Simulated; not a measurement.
Single point on Ni

This is elemental Ni in the fluorite structure, strained and with atoms displaced.

Computed with DFT, PBE, all-electron full-potential LAPW, scalar-relativistic valence, Dirac core shells, point nucleus in a development build. Brillouin zone: 3×3×3 Γ-centred, Fermi–Dirac smearing of 0.15 eV; a denser mesh would shift the values. In metals such a mesh can move stress, forces and moments by their own size. Spin-restricted. With Ni in the cell, a run with spin could end lower.

Lattice in Å, fractional positions:
```yaml
crystal:
  lattice:
    - [-2.98148, 0.14088, 2.84431]
    - [-0.20672, 2.78303, 2.77847]
    - [-3.02675, 2.89415, 0.09560]
  atoms:
    - { symbol: Ni, position: [0.24728, 0.46109, 0.18969] }
    - { symbol: Ni, position: [0.45736, 0.75659, 0.42491] }
    - { symbol: Ni, position: [0.95751, 0.24647, 0.91556] }
```

Forces (eV/Å): Ni1 (1.456, 0.914, 0.386); Ni2 (-0.790, -0.883, -0.877); Ni3 (-0.666, -0.031, 0.491).

Stress tensor (GPa, compression positive):
```
-12.14   6.62   4.41
  6.62 -11.24   0.33
  4.41   0.33 -10.09
```

```json
{
  "Pressure": "-11.16 GPa",
  "Largest force": "1.762 eV/Å"
}
```

# All-electron DFT: Ni

Cell: elemental Ni in the fcc lattice (four-atom cell), strained and with atoms displaced.

Method as above, mesh 2×2×2 with shift 0.5, 0.5, 0.5. No spin polarisation. With Ni in the cell, a run with spin could end lower.

Extended XYZ with forces in eV/Å (pressure in GPa):

```xyz
4
Lattice="3.4332 0.1123 0.0428 0.1123 3.5556 0.0741 0.0428 0.0741 3.4250" Properties=species:S:1:pos:R:3:forces:R:3 pbc="T T T" pressure=9.17
Ni    2.2372    2.1960    0.3729    1.5901   -0.4073   -1.2058
Ni    2.4900    3.9877    2.0439   -1.0045    0.3023   -0.3749
Ni    4.0882    2.2890    2.0288   -0.5039   -0.3053    0.0786
Ni    4.1014    3.9982    0.2315   -0.0817    0.4102    1.5021
```

Stress (GPa; xx, yy, zz, yz, xz, xy; compression positive): 10.46, 7.97, 9.08, -4.97, -3.93, -8.14.
